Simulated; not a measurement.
Elements on the sites of an ideal fcc lattice, at a guessed lattice constant:

```yaml
crystal:
  lattice:
    - [-3.89300, 3.89300, -3.89300]
    - [3.89300, 3.89300, 3.89300]
    - [3.89300, -3.89300, -3.89300]
  atoms:
    - { symbol: Cu, position: [0.25000, 0.50000, 0.25000] }
    - { symbol: Cu, position: [0.75000, 0.25000, 0.00000] }
    - { symbol: Rh, position: [0.25000, 0.00000, 0.75000] }
    - { symbol: Rh, position: [0.00000, 0.25000, 0.75000] }
    - { symbol: Rh, position: [0.50000, 0.00000, 0.50000] }
    - { symbol: Rh, position: [0.25000, 0.25000, 0.50000] }
    - { symbol: Rh, position: [0.50000, 0.75000, 0.75000] }
    - { symbol: Rh, position: [0.75000, 0.00000, 0.25000] }
    - { symbol: Rh, position: [0.00000, 0.00000, 0.00000] }
    - { symbol: Rh, position: [0.00000, 0.75000, 0.25000] }
    - { symbol: Rh, position: [0.50000, 0.50000, 0.00000] }
    - { symbol: Rh, position: [0.25000, 0.75000, 0.00000] }
    - { symbol: Au, position: [0.75000, 0.50000, 0.75000] }
    - { symbol: Au, position: [0.00000, 0.50000, 0.50000] }
    - { symbol: Au, position: [0.50000, 0.25000, 0.25000] }
    - { symbol: Au, position: [0.75000, 0.75000, 0.50000] }
```

Cell and atoms were relaxed without symmetry on coarser meshes and computed once more. These are results of an electronic-structure code, DFT PBE, scalar-relativistic, plane waves, PAW, not measurements.

Settings: cutoff 420 eV, Γ-centred mesh 6×6×6 on the computed 16-atom cell, Gaussian smearing of 0.10 eV; no spin polarisation.

The relaxation ran on 3×3×3 k points with a smearing of 0.1 eV, from sites shaken by 0.02 Å.

Problem. What does the relaxation give?

Solution. A volume of 14.81 Å³/atom and no gap on the mesh. It lies 0.13 eV/atom above the elements' standard states (static lattices, no corrections for gases). The atoms leave their sites by 0.07 Å (root mean square) and 0.10 Å at most, and the cell stretches by up to 0.3 % at fixed volume.

```
Cu Rh Au
1.0
    -3.89616    3.91525   -3.90656
     3.89104    3.89729    3.89373
     3.89156   -3.90242   -3.88912
Cu Rh Au
2 10 4
Cartesian
  1.9350 1.9449 0.0481
  1.9154 0.0196 -5.8574
  1.9482 -1.8888 -3.8920
  3.8724 -1.9634 -2.0016
  3.8835 3.8384 -0.0078
  1.9422 -0.0548 -1.9624
  3.9718 1.9608 -1.9599
  1.8866 5.8371 -0.0120
  -3.8458 3.9145 -3.9024
  3.9249 2.0309 1.9606
  3.9048 0.0116 -3.8061
  1.9526 3.9057 1.8940
  1.9505 1.9065 -3.9708
  3.8196 0.0591 0.0020
  -0.0250 1.9516 -1.9135
  1.9704 3.8933 -1.9230
```

Spin-orbit coupling is left out, which matters for the bands of heavy elements.

Cost: 2 runs of about 43 core-minutes in all (earlier runs that led there not counted), on Arm Neoverse N1 (shared hosts).